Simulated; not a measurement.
## Structure relaxation of ScAs3

Method: DFT r2SCAN, scalar-relativistic, plane waves, PAW. Cutoff 500 eV, Γ-centred k mesh, Gaussian smearing, no spin polarisation in the final step.

This is the end of a relaxation of cell and atoms.

```
CELL_PARAMETERS angstrom
0.00000 3.39283 3.39283
3.39283 0.00000 3.39283
3.39283 3.39283 0.00000
ATOMIC_POSITIONS crystal
Sc 0.00000 0.00000 0.00000
As 0.50000 0.50000 0.50000
As 0.25000 0.25000 0.25000
As 0.75000 0.75000 0.75000
```

(1) What space group does it have?

(2) Is it a metal?

## Answers

(1) Fm-3m (No. 225). Conventional cell: a = 6.786 Å. Sc has 8 As at 2.94 Å and 6 As at 3.39 Å; around As on Wyckoff site b (1 atom of the primitive cell) lie 8 As at 2.94 Å and 6 Sc at 3.39 Å; around As on Wyckoff site c (2 atoms of the primitive cell) lie 4 As at 2.94 Å, 4 Sc at 2.94 Å and 6 As at 3.39 Å.

(2) Yes, bands cross the Fermi level on the 12×12×12 mesh.

The final run used a 12×12×12 mesh on its 4-atom cell and 0.10 eV smearing. The cell came from a trial start, so ScAs3 may not exist in this structure.

Cost: 3 runs of about 2.4 core-minutes in all, on Arm Neoverse V1 (shared hosts).